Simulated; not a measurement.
input.yaml:

```yaml
crystal:
  lattice:
    - [4.96500649, 0.0, 0.0]
    - [0.0, 4.96500649, 0.0]
    - [0.0, 0.0, 4.96500649]
  atoms:
    - { symbol: Ca, position: [0.0, 0.0, 0.0] }
    - { symbol: Pb, position: [0.0, 0.5, 0.5] }
    - { symbol: Pb, position: [0.5, 0.5, 0.0] }
    - { symbol: Pb, position: [0.5, 0.0, 0.5] }
basis:
  ecutwfc: 420
  ecutrho_ratio: 4
kpoints:
  mp_grid: { grid: [8, 8, 8] }
hamiltonian:
  xc: pbe
scf:
  occupations: { method: gaussian, width: 0.05 }
output:
  forces: true
  stress: true
  eigenvalues: true
```

Launched as:
```sh
dft run input.yaml --threads 2 --pin off --max-ram 2662MiB --backend cpu --events-out ev --progress --plain --runs-dir out
```

The compound is reported in the structure type of the start.

Q: About how long does the run take on 2 threads of Arm Neoverse V1, on a shared host, and how much memory does it need?

A: About 4.1 s, with a peak of 0.42 GiB.

The output:

```
Pseudopotentials: kind: paw
Pseudopotential: Ca, paw, valence charge 10, recommended cutoff 420 eV (normal), Ca.paw
Pseudopotential: Pb, paw, valence charge 14, recommended cutoff 420 eV (normal), Pb.paw
Crystal: 4 atoms, lattice volume = 122.394 Å³
Basis set: ecut = 420 eV, 2373 PW (Γ), exchange–correlation on 72×72×72 points (8 copies of the dense FFT grid, shifted against one another)
Bands: 32, of which v1, the nominal top of the filled ones, is band 26 counted from 1 (25 counted from 0)
Symmetry: 48 space group operations
Space group: Pm-3m (ITA 221), of the structure as read, at distance tolerance 5.0e-5 Å
k-points: 35 of 512
Initial density: superposition of atomic densities (neutral atoms: chi_scale 0, normalization atom), corrected by the library's trained network
Initial wavefunctions: pseudopotential atomic-orbital guess
Functional: x = pbe(κ = 0.804, μ = 0.21951), c = pbe(β = 0.06672)
```

SCF trace (energy estimate counted from the last row):
```
iteration   ΔE (eV)  density residual (eV)
        1  -2.6e-04                6.47e-3
        2  -5.5e-04                2.30e-3
        3  -4.2e-05                2.06e-4
        4   2.2e-05                7.29e-6
        5     0.000                1.94e-7
        6     0.000                1.51e-8
```

```
SCF 1 converged in 6 iterations: F = -37537.415989 eV  dr2 = 1.51e-8
SCF converged after 6 iterations
Free energy (F): -37537.415989 eV
E sigma→0 (E₀):  -37537.414770 eV
Entropy (-TS):   -0.002437 eV (-0.609 meV/atom)
Fermi energy:    9.975541 eV
--- Forces (eV/Å), atoms counted from 1 ---
  atom   1  Ca     0.00000000     0.00000000     0.00000000
  atom   2  Pb     0.00000000     0.00000000     0.00000000
  atom   3  Pb     0.00000000     0.00000000     0.00000000
  atom   4  Pb     0.00000000     0.00000000     0.00000000
--- Stress (GPa, compression-positive) ---
        0.001206       0.000000       0.000000
        0.000000       0.001206       0.000000
        0.000000       0.000000       0.001206
  P = ⅓ Tr σ = 0.0012 GPa (0.012 kbar)
```

In short (PBE): pressure 0.0 GPa, gap on the mesh zero (metallic).

These numbers lack spin–orbit coupling.
